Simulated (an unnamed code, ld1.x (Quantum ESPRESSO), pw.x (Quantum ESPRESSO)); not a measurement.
# Mo (Z = 42): does the PAW potential hold in the solid?

ld1.x (Quantum ESPRESSO) 7.5 input, shortened:

```
&input
   title='Mo', zed=42., rel=1, dft='PBESOL', iswitch=3,
   config='[Kr] 4d5 5s1 5p0'
 /
 &inputp
   pseudotype=3, lpaw=.true., tm=.true., lloc=-1, rcloc=1.90,
   nlcc=.true., new_core_ps=.true., rcore=1.90,
   which_augfun='PSQ', rmatch_augfun_nc=.true.
 /
6
4S  1  0   2.00   0.00  1.60  2.00  0.0
5S  2  0   1.00   0.00  1.60  2.00  0.0
4P  2  1   6.00   0.00  1.65  1.95  0.0
5P  3  1   0.00   0.00  1.65  1.95  0.0
4D  3  2   5.00   0.00  1.75  1.95  0.0
4D  3  2   0.00   0.25  1.75  1.95  0.0
 &test
   configts(1)='4s2 4p6 4d5 5s1 5p0'
 /
```

Crystal test: bcc Mo in pw.x 7.5, no spin, 15³ k-points, Fermi–Dirac smearing 0.01 Ry, cutoffs 55/440 Ry. The lattice is a test structure that the element need not adopt, and mesh and smearing are coarse.

pw.x input:

```
&control
  calculation='scf', prefix='x', pseudo_dir='./', outdir='./tmp', tstress=.true., disk_io='low'
/
&system
  ibrav=0, nat=1, ntyp=1, ecutwfc=55, ecutrho=440, nbnd=15,
  occupations='smearing', smearing='fd', degauss=0.01
/
&electrons
  conv_thr=1e-09, mixing_beta=0.4, electron_maxstep=70
/
ATOMIC_SPECIES
Mo 1.0 Mo.UPF
CELL_PARAMETERS angstrom
  -1.56482481 1.56482481 1.56482481
  1.56482481 -1.56482481 1.56482481
  1.56482481 1.56482481 -1.56482481
ATOMIC_POSITIONS crystal
Mo 0.0000 0.0000 0.0000
K_POINTS automatic
15 15 15 0 0 0
```

```bash
pw.x < Mo.scf.in > Mo.scf.out
```

Task: How does the run end?

Result: Failed (cdiaghg: S matrix not positive definite). The atomic test gives a lowest overlap eigenvalue of -21.79 in the p channel. The ghost test of this file was not conclusive. Its overlap operator is not positive definite. The log shows:

```
Message from routine setup:
     using ibrav=0 with symmetry is DISCOURAGED, use correct ibrav instead
     lattice parameter (alat)  =       5.1218  a.u.
     unit-cell volume          =     103.4317 (a.u.)^3
     number of electrons       =        14.00
     number of Kohn-Sham states=           15
     kinetic-energy cutoff     =      55.0000  Ry
     charge density cutoff     =     440.0000  Ry
     scf convergence threshold =      1.0E-09
     Exchange-correlation= SLA  PW   PSX  PSC
     number of k points=   120  Fermi-Dirac smearing, width (Ry)=  0.0100
     iteration #  1     ecut=    55.00 Ry     beta= 0.40
     Error in routine cdiaghg (47):
     S matrix not positive definite
```
